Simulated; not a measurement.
# LaSi2 (110): surface energy and levels, part 2 of 2

The task, for LaSi2: compute energy, relaxation and work function or band edges of the (110) face.

DFT PBE, scalar-relativistic, plane waves, PAW.

## 5. Relaxing the (110) slab

input.yaml reads:

```yaml
crystal:
  lattice:
    - [6.125277147, 0.0, 0.0]
    - [-3.0626385735, 6.9553537363, 0.0]
    - [0.0, 0.0, 24.1879157206]
  atoms:
    - { symbol: La, position: [0.5, 0.0, 0.31007219] }
    - { symbol: Si, position: [0.0848037551, 0.1696075103, 0.31007219] }
    - { symbol: Si, position: [0.9151962449, 0.8303924897, 0.31007219] }
    - { symbol: La, position: [0.0, 0.5, 0.37338146] }
    - { symbol: Si, position: [0.5848037551, 0.6696075103, 0.37338146] }
    - { symbol: Si, position: [0.4151962449, 0.3303924897, 0.37338146] }
    - { symbol: La, position: [0.0, 0.0, 0.43669073] }
    - { symbol: Si, position: [0.5848037551, 0.1696075103, 0.43669073] }
    - { symbol: Si, position: [0.4151962449, 0.8303924897, 0.43669073] }
    - { symbol: La, position: [0.5, 0.5, 0.5] }
    - { symbol: Si, position: [0.0848037551, 0.6696075103, 0.5] }
    - { symbol: Si, position: [0.9151962449, 0.3303924897, 0.5] }
    - { symbol: La, position: [0.5, 0.0, 0.56330927] }
    - { symbol: Si, position: [0.0848037551, 0.1696075103, 0.56330927] }
    - { symbol: Si, position: [0.9151962449, 0.8303924897, 0.56330927] }
    - { symbol: La, position: [0.0, 0.5, 0.62661854] }
    - { symbol: Si, position: [0.5848037551, 0.6696075103, 0.62661854] }
    - { symbol: Si, position: [0.4151962449, 0.3303924897, 0.62661854] }
    - { symbol: La, position: [0.0, 0.0, 0.68992781] }
    - { symbol: Si, position: [0.5848037551, 0.1696075103, 0.68992781] }
    - { symbol: Si, position: [0.4151962449, 0.8303924897, 0.68992781] }
basis:
  ecutwfc: 420
kpoints:
  mp_grid: { grid: [6, 5, 1] }
hamiltonian:
  xc: pbe
scf:
  occupations: { method: gaussian, width: 0.1 }
output:
  forces: true
  eigenvalues: true
  write_density: true
  write_potential: true
  elf: true
  volumetric_format: npy
relax:
  adjacent_minimum: "off"
  f_tol: 0.02
  max_steps: 60
efield:
  axis: 3
  dipole_correction: true
  ramp_width: 0.04
```

Command:

```bash
dft run input.yaml --threads 4 --pin off --max-ram 10240MiB --backend cpu --events-out ev --progress --plain --runs-dir out
```

Output:

```text
Warning: RAYON_NUM_THREADS=4 ignored (pool sized by the plan → 4); use --threads N
Engine: dft, aarch64-unknown-linux-gnu
Pseudopotentials: kind: paw
Pseudopotential: La, paw, valence charge 11, recommended cutoff 420 eV (normal), La.paw
Pseudopotential: Si, paw, valence charge 4, recommended cutoff 420 eV (normal), Si.paw
Functional definition: PBE
  parameter kappa = 0.804
  parameter beta = 0.06672455060314922
  exchange = pbe_x(kappa = kappa, mu = beta*pi^2/3)
  correlation = pbe_c(beta = beta)
Crystal: 21 atoms, lattice volume = 1030.489 Å³
Basis set: ecut = 420 eV, 20189 PW (Γ), exchange–correlation on 90×108×324 points (8 copies of the dense FFT grid, shifted against one another)
Bands: 88, of which v1, the nominal top of the filled ones, is band 67 counted from 1 (66 counted from 0)
Symmetry: 2 space group operations
k-points: 16 of 30
Non-local potential: La, projectors of the file, l = 0: 3, l = 1: 2, l = 2: 2, l = 3: 3
Non-local potential: Si, projectors of the file, l = 0: 2, l = 1: 2, l = 2: 2
PAW form: soft (Blöchl's): semilocal exchange-correlation on the pseudo side does not see the compensation charge
PAW one-centre angular grid: La, 590 points (default); XC on 64 Gauss nodes
PAW one-centre angular grid: Si, 110 points (default); XC on 64 Gauss nodes
Initial density: superposition of atomic densities (neutral atoms: chi_scale 0, normalization atom), corrected by the library's trained network
Initial wavefunctions: pseudopotential atomic-orbital guess
Functional: x = pbe(κ = 0.804, μ = 0.2195149727645171), c = pbe(β = 0.06672455060314922)
SCF iter   1: F=—  HF=-52661.507364 eV  |F-HF|=—  |Δ(HF+E_count)|=         —  Δρ=2.27e-3  dr2=3.45e-1  ethr=1.77e-3  p=0.000 e·Å  D=4.20e-12 V/Å  ΔV_dip=-0.00 eV  dr2_dipole=3.31e-4  V_vac-E_F(+/−)=3.32/3.32 eV  ⟨swp⟩=8.6  Hψ=8202  notcnv=0
efield: sawtooth ramp at fractional position 0.9800 (placed from the atoms, in the widest stretch of the axis that holds none; the zero of the levels goes with the place), width 0.0400; the density the first Hamiltonian is built on has a dipole p = 0.000 e·Å; the dipole correction subtracts the counter field D = 4.20e-12 V/Å, which shifts the + side's vacuum level by -0.00 eV against the − side's; the planar-averaged density in the ramp window peaks in size at 4.3e-5 e/Å³
preconditioner: auto → LDOS  [metal: Δε(μ)=0.016 eV  Ē_g=9.650 eV  σ=0.100 eV  W_gap=0.09  n_scr=130 (ndim 8)  ℏωp=12.6 eV  f_vac=0.469  D(μ)=10.84/eV (n_scr^D=56)  β→1.0]
SCF iter   2: F=—  HF=-52661.496367 eV  |F-HF|=—  |Δ(HF+E_count)|=   1.10e-2  Δρ=8.83e-4  dr2=3.29e-2  ethr=2.59e-4  p=-0.000 e·Å  D=-4.06e-5 V/Å  ΔV_dip=0.00 eV  dr2_dipole=6.44e-5  V_vac-E_F(+/−)=3.40/3.40 eV  ⟨swp⟩=2.9  Hψ=2147  notcnv=0  defer=215
SCF iter   3: F=—  HF=-52661.493716 eV  |F-HF|=—  |Δ(HF+E_count)|=   2.65e-3  Δρ=2.32e-4  dr2=1.99e-3  ethr=2.47e-5  p=-0.001 e·Å  D=-1.14e-4 V/Å  ΔV_dip=0.00 eV  dr2_dipole=4.97e-6  V_vac-E_F(+/−)=3.37/3.37 eV  ⟨swp⟩=2.4  Hψ=2231  notcnv=0  defer=215
SCF iter   4: F=—  HF=-52661.493865 eV  |F-HF|=—  |Δ(HF+E_count)|=   1.49e-4  Δρ=6.64e-5  dr2=9.05e-5  ethr=1.50e-6  p=-0.001 e·Å  D=-1.23e-4 V/Å  ΔV_dip=0.00 eV  dr2_dipole=3.02e-7  V_vac-E_F(+/−)=3.38/3.37 eV  ⟨swp⟩=2.0  Hψ=2375  notcnv=0  defer=119
SCF iter   5: F=—  HF=-52661.493871 eV  |F-HF|=—  |Δ(HF+E_count)|=   5.97e-6  Δρ=2.12e-5  dr2=1.68e-5  ethr=6.81e-8  p=-0.001 e·Å  D=-1.10e-4 V/Å  ΔV_dip=0.00 eV  dr2_dipole=2.77e-8  V_vac-E_F(+/−)=3.37/3.37 eV  ⟨swp⟩=2.2  Hψ=2221  notcnv=0  defer=119
SCF iter   6: F=-52661.493872 eV  HF=-52661.493872 eV  |F-HF|=4.66e-8  |Δ(HF+E_count)|=   4.83e-7  Δρ=6.05e-6  dr2=7.70e-7  ethr=7.52e-9  p=-0.001 e·Å  D=-1.13e-4 V/Å  ΔV_dip=0.00 eV  dr2_dipole=1.72e-8  V_vac-E_F(+/−)=3.38/3.37 eV  ⟨swp⟩=35.2  Hψ=18938  notcnv=0
SCF 1 converged in 6 iterations: F = -52661.493872 eV  dr2 = 7.70e-7
relax step   1: F+E_penalty+E_count = -52661.49387165 eV  Δ(F+E_penalty+E_count) = +0.000e0 eV  max|allowed force component| = 8.148e-1 eV/Å  Δτ_max = 0.0000 Å  (6 SCF iters, dr2 threshold 1.00e-5 eV, accepted)
[... 12 lines left out ...]
relax step   2: F+E_penalty+E_count = -52661.72489886 eV  Δ(F+E_penalty+E_count) = -2.310e-1 eV  max|allowed force component| = 3.288e-1 eV/Å  Δτ_max = 0.1973 Å  (6 SCF iters, dr2 threshold 4.15e-5 eV, accepted)
[... 8 lines left out ...]
relax step   3: F+E_penalty+E_count = -52661.79036183 eV  Δ(F+E_penalty+E_count) = -6.546e-2 eV  max|allowed force component| = 7.765e-2 eV/Å  Δτ_max = 0.0604 Å  (5 SCF iters, dr2 threshold 6.76e-6 eV, accepted)
[... 10 lines left out ...]
relax step   4: F+E_penalty+E_count = -52661.80009165 eV  Δ(F+E_penalty+E_count) = -9.730e-3 eV  max|allowed force component| = 4.664e-2 eV/Å  Δτ_max = 0.0349 Å  (7 SCF iters, accepted)
[... 9 lines left out ...]
relax step   5: F+E_penalty+E_count = -52661.80119728 eV  Δ(F+E_penalty+E_count) = -1.106e-3 eV  max|allowed force component| = 1.210e-2 eV/Å  Δτ_max = 0.0097 Å  (6 SCF iters, accepted)
WARN: The output density's exchange-correlation potential varies sharply where the density is thin. Do not read a vacuum level from v_tot or v_xc, or from such a field of the output density. On a cell that repeats whose density bears no net charge and no dipole along the vacuum's axis use v_es (v_loc + v_h of the components); under efield.dipole_correction with no amplitude use v_es + v_field, which holds any external_charges[].barrier, or the levels of the report's work_function block, which leave it out; under a non-zero efield.amplitude the vacuum is tilted and has no level; on a cell that repeats and bears such a dipole with no correction it is tilted too, and efield.dipole_correction with no amplitude gives each side of its ramp a level where efield: is served; in a cell that repeats whose density bears a net charge (total_charge, or a fill off its count) it is curved and has none; of a slab under crystal.periodic whose density bears no net charge use v_es, which has a level on each side, short of where the two are joined; of another it falls or rises all the way out and has none; of a slab beside external_charges read slab_vacuum_level instead, which it has where they leave it neutral. The grid or the basis barely resolves most such structure, and the values can differ between equally converged runs; as a rule a tighter scf.convergence.dr2_threshold does not remove it. Where the density itself ripples (under the LDA too) a higher basis.ecutwfc lessens it. The files hold the spikes' plane waves up to the density's cutoff. Files: v_tot_of_output_density and the like, and their columns of v_z.tsv (output.write_potential); v_xc_of_output_density and the like, and their columns of v_comp_z.tsv (output.write_potential_components). Measured: with its Gaussian average of σ = 0.25 Å subtracted twice, the exchange-correlation potential is over 0.1 eV at 329 of the grid points where the equally averaged density (valence and model cores) is under 1e-3 e/Å³, and 0.384 eV at the most among them, at an averaged density of 2.7e-8 e/Å³. The input density's (outcome.potential() and, of a run that writes arrays, v_tot and v_xc) is over 0.1 eV, so measured, at 12 points of its own thin density, 0.117 eV at the most. See output.write_potential in the manual, Limitations
SCF converged after 6 iterations
Free energy (F): -52661.801197 eV
Harris-Foulkes:  -52661.801197 eV  (|F-HF|=1.88e-9)
Internal energy: -52661.734599 eV  (E = F + TS)
E sigma→0 (E₀):  -52661.767898 eV
Entropy (-TS):   -0.066598 eV (-3.171 meV/atom)
Fermi energy:    2.873727 eV
Dipole field:    D = -0.000521 V/Å  (p = -0.002967 e·Å, saw-weighted, corrected)
Work function:   Φ+ = 3.5022 eV   Φ− = 3.4896 eV
Levels:          The Fermi level and band energies are counted from a zero that moves with the ramp; work functions are not
--- Per-component energies (eV) ---
  E_band       = -1091.948599
  E_kinetic    = 1904.092499
  E_local      = -50376.956449  (includes V_loc(G=0)·N_el)
  E_nonlocal   = 1028.830454
  E_hartree    = 24259.180884
  E_xc         = -1748.745321
  E_vxc        = -1688.352441  (∫ρ·V_xc dr)
  E_paw        = -45092.032780  (= ΣΔE_a)
  E_vpaw       = -477.908562  (= ΣTr[D̂ρ^β])
  E_aug_tail   = 0.000088  (compensation charges beyond the density's cutoff)
  E_efield     = 0.000001  (sawtooth field / dipole correction)
  E_vefield    = -0.000003  (∫n·V_field dr)
  E_ewald      = 17363.896025
  E_smearing   = -0.066598  (= −TS)
  E_closure    = 0.000000  (closes the sum)
  Σ components = -52661.801197   (vs F -52661.801197, Δ=0.00e0)
--- Forces (eV/Å), atoms counted from 1 ---
  atom   1  La     0.00000000     0.00000000     0.00217327
  atom   2  Si     0.00252933     0.00468019    -0.00122482
  atom   3  Si    -0.00252933    -0.00468019    -0.00122482
  atom   4  La     0.00000000     0.00000000    -0.00406219
  atom   5  Si     0.00379373    -0.00021879     0.00280804
  atom   6  Si    -0.00379373     0.00021879     0.00280804
  atom   7  La     0.00000000     0.00000000    -0.01005604
  atom   8  Si    -0.00729198     0.00319817     0.00473457
  atom   9  Si     0.00729198    -0.00319817     0.00473457
  atom  10  La     0.00000000     0.00000000    -0.00183551
  atom  11  Si     0.00041319    -0.00142169     0.00050087
  atom  12  Si    -0.00041319     0.00142169     0.00050087
  atom  13  La     0.00000000     0.00000000     0.01209661
  atom  14  Si     0.00762472     0.00404001    -0.00472888
  atom  15  Si    -0.00762472    -0.00404001    -0.00472888
  atom  16  La     0.00000000     0.00000000     0.00445265
  atom  17  Si    -0.00360044    -0.00073715    -0.00302903
  atom  18  Si     0.00360044     0.00073715    -0.00302903
  atom  19  La     0.00000000     0.00000000    -0.00106129
  atom  20  Si    -0.00166570     0.00419751     0.00007652
  atom  21  Si     0.00166570    -0.00419751     0.00007652
  max |Σ_I F_I| component: 1.80e-5 eV/Å
--- Band table (eV; the first three rows and the last of 16) ---
  k-point 0: bands = ["-30.1071", "-30.0941", "-29.7750", "-29.7681", "-29.6721", "-29.5590", "-29.5437", "-14.0230", "-14.0107", "-13.9811", "-13.9630", "-13.8757", "-13.8608", "-13.7544", "-13.7275", "-13.6678", "-13.6423", "-13.6165", "-13.5514", "-13.5361", "-13.4787", "-13.4732", "-13.4594", "-13.3739", "-13.3477", "-13.3393", "-13.2343", "-13.1858", "-7.9802", "-7.3811", "-6.8267", "-6.3618", "-5.6919", "-5.5609", "-5.3383", "-5.0788", "-5.0698", "-4.7438", "-3.8236", "-2.7524", "-1.6930", "-1.3802", "-1.3039", "-0.8459", "-0.6845", "-0.4094", "-0.3867", "-0.3346", "0.0275", "0.1789", "0.2658", "0.4607", "0.4955", "0.8359", "1.0113", "1.0648", "1.1855", "1.3007", "1.3991", "1.5703", "1.6732", "1.9907", "2.0478", "2.4965", "2.8191", "2.8589", "2.9313", "2.9995", "3.0802", "3.2373", "3.2505", "3.4459", "3.5501", "3.6049", "4.0532", "4.0773", "4.2205", "4.2876", "4.2992", "4.3184", "4.4126", "4.4256", "4.4725", "4.4985", "4.5009", "4.5072", "4.5419", "4.5570"]
[... 3 lines left out ...]
--- Relaxed structure (5 steps of the walk, 5 accepted, 0 SCFs on fresh bases) ---
  F+E_penalty+E_count = -52661.80119728 eV   max|allowed force component| = 1.210e-2 eV/Å
  atoms:
    - { symbol: La, position: [0.5, 0.0, 0.3160065335006339] }
    - { symbol: Si, position: [0.06541720622925787, 0.16533114291761766, 0.31251932188902876] }
    - { symbol: Si, position: [0.9345827937707423, 0.8346688570823825, 0.31251932188902876] }
    - { symbol: La, position: [0.0, 0.5, 0.37621135375604836] }
    - { symbol: Si, position: [0.5829225124413592, 0.6703058335226887, 0.3687469021341139] }
    - { symbol: Si, position: [0.41707748755864094, 0.3296941664773113, 0.3687469021341139] }
    - { symbol: La, position: [0.0, 0.0, 0.4383727183350429] }
    - { symbol: Si, position: [0.5782244771223863, 0.16975671248928878, 0.43574061139819636] }
    - { symbol: Si, position: [0.4217755228776138, 0.8302432875107113, 0.43574061139819636] }
    - { symbol: La, position: [0.5, 0.5, 0.500033437546806] }
    - { symbol: Si, position: [0.0850516305682481, 0.6697622868288589, 0.5000248305681319] }
    - { symbol: Si, position: [0.9149483694317521, 0.33023771317114115, 0.5000248305681319] }
    - { symbol: La, position: [0.5, 0.0, 0.5616523570973333] }
    - { symbol: Si, position: [0.09193809618660838, 0.1698118179282697, 0.5642231648605239] }
    - { symbol: Si, position: [0.9080619038133917, 0.8301881820717304, 0.5642231648605239] }
    - { symbol: La, position: [0.0, 0.5, 0.6237904909691678] }
    - { symbol: Si, position: [0.5869197507808328, 0.6702944755562456, 0.6311921705915384] }
    - { symbol: Si, position: [0.4130802492191673, 0.3297055244437544, 0.6311921705915384] }
    - { symbol: La, position: [0.0, 0.0, 0.6838849322031504] }
    - { symbol: Si, position: [0.599576338371909, 0.16532633268395386, 0.6875770868543754] }
    - { symbol: Si, position: [0.400423661628091, 0.8346736673160462, 0.6875770868543754] }
```

Wall time 4.9 min (4 threads of Arm Neoverse V2, shared host); peak memory 2.7 GiB.

Step by step:

```
step  energy from step 1 (eV/cell)  largest force component (eV/Å)
   1                        0.0000                          0.8148
   2                       -0.2310                          0.3288
   3                       -0.2965                          0.0777
   4                       -0.3062                          0.0466
   5                       -0.3073                          0.0121
```

Step 1 is the start.

Read from this run: work function 3.50 eV.

Plane-averaged electrostatic potential energy of an electron across the slab, counted from the Fermi level:

(z (Å), V (eV)): (1.79, 3.49), (2.09, 3.49), (2.69, 3.49), (2.99, 3.49), (3.58, 3.49), (3.88, 3.49), (4.18, 3.48), (4.78, 3.45), (5.08, 3.42), (5.67, 3.20), (5.97, 2.91), (6.27, 2.30), (6.87, -1.63), (7.17, -5.32), (7.76, -7.93), (8.06, -7.24), (8.66, -8.19), (8.96, -8.38), (9.26, -7.32), (9.85, -5.49), (10.15, -7.15), (10.75, -7.98), (11.05, -6.62), (11.35, -5.66), (11.94, -8.18), (12.24, -8.18), (12.84, -5.67), (13.14, -6.63), (13.44, -7.98), (14.03, -7.14), (14.33, -5.48), (14.93, -7.32), (15.23, -8.37), (15.53, -8.18), (16.13, -7.21), (16.42, -7.91), (17.02, -5.31), (17.32, -1.62), (17.92, 2.31), (18.22, 2.92), (18.51, 3.22), (19.11, 3.43), (19.41, 3.47), (20.01, 3.49), (20.31, 3.50), (20.60, 3.50), (21.20, 3.50), (21.50, 3.50), (22.10, 3.50), (22.40, 3.50)

Density in a lattice plane of the grid's cell (edges 6.13 and 7.60 Å, at 0.313 of the third edge), which holds La and Si.

Values in e/Å³, 12 rows by 10 columns:
```
0.38 0.35 0.18 0.51 1.56 1.59 0.69 0.16 0.25 0.41
0.23 0.34 0.14 0.20 0.43 0.31 0.15 0.20 0.38 0.10
0.40 0.18 0.08 0.06 0.09 0.12 0.16 0.26 0.39 0.33
0.15 0.08 0.04 0.05 0.08 0.12 0.15 0.18 0.22 0.22
0.08 0.06 0.03 0.04 0.07 0.09 0.09 0.07 0.07 0.07
0.08 0.06 0.03 0.04 0.06 0.07 0.06 0.04 0.03 0.06
0.08 0.07 0.07 0.07 0.09 0.09 0.07 0.04 0.03 0.06
0.15 0.22 0.22 0.18 0.15 0.12 0.08 0.05 0.04 0.08
0.40 0.33 0.39 0.26 0.16 0.12 0.09 0.06 0.08 0.18
0.23 0.10 0.38 0.20 0.15 0.31 0.43 0.20 0.14 0.34
0.38 0.41 0.25 0.16 0.69 1.59 1.56 0.51 0.18 0.35
0.52 0.36 0.17 0.37 1.59 1.38 1.59 0.37 0.17 0.36
```
Columns run along the first of these edges and rows up along the second, over one cell in 10 and 12 even steps from the bottom left corner. Atoms in the plane (fractional): La at (0.50, 0.00), Si at (0.07, 0.17), Si at (0.93, 0.83).

ELF in the same plane.

Ten even steps from ' ' (0.02) to '@' (0.91):
```
%%%%##**--..**%%##----##%%**..::++##%%%%
--**##**--::++%%@@%%%%%%++..::++##**==--
==##@@##--..--**####**--..::++####==--==
##@@@@%%--....::::::..::--++##%%##====++
@@@@@@##--..  ....::==++**####%%##****%%
@@%%**--......--++**####****######%%%%@@
++--....  ..--++######**++++++++**######
..        ..--++****++==----::--------..
            ::----==--::::........      
..          ....::::::::::....          
        ........::::--==----::          
....--------::----==++****++--..        
++######**++++++++**######++--..  ....--
@@@@%%%%######****####**++--......--**%%
@@%%****##%%####**++==::....  ..--##@@@@
##++====##%%##++--::..::::::....--%%@@@@
====--==####++::..--**####**--..--##@@##
----==**##++::..++%%%%%%@@%%++::--**##**
%%%%%%##++::..**%%##----##%%**..--**##%%
@@%%%%**--..==%%##..  ..##%%==..--**%%%%
```
Columns run along the first of these edges and rows up along the second, over one cell in 20 and 20 even steps from the bottom left corner. Atoms in the plane (fractional): La at (0.50, 0.00), Si at (0.07, 0.17), Si at (0.93, 0.83).

Both are smooth fields of the valence electrons: close to the nuclei they are not physical.

Maxima of ELF outside the ion cores: 0.94 beside Si, off the lines to its neighbours, 1.1 Å from Si; 0.86 on the Si–Si line, 1.2 Å from Si.

## 6. Surface energy and levels of (110)

The surface energy is (E_slab − N·E_bulk) / 2A, with N = 21 atoms and A = 42.60 Å².

|  | as cut | relaxed |
| --- | --- | --- |
| surface energy, mean of both faces | 0.84 J/m² | 0.79 J/m² |
| work function | 3.38 eV | 3.50 eV |
| dipole along +c (e·Å/cell) | -0.001 | -0.003 |

How the layers moved (bottom to top):

```
plane  atoms  spacing to the next, as cut (Å)  relaxed (Å)  change (%)  rumpling (Å)
    1  LaSi2                            1.531        1.392        -9.1         0.084
    2  LaSi2                            1.531        1.581        +3.3         0.181
    3  LaSi2                            1.531        1.534        +0.2         0.064
    4  LaSi2                            1.531        1.532         0.0         0.000
    5  LaSi2                            1.531        1.581        +3.2         0.062
    6  LaSi2                            1.531        1.394        -9.0         0.179
    7  LaSi2                                                                   0.089
```

## 7. What came out

What follows sums up all 2 parts.

| quantity | value |
| --- | --- |
| surface energy, (110), cut with LaSi2 on top | 0.79 J/m² |
| work function, (110), cut with LaSi2 on top | 3.50 eV |

In words: On (110) the top spacing contracts by 9.0 %, and relaxation gains 0.057 J/m² a face. The top plane rumples by 0.09 Å. Spin-orbit coupling is left out for La.
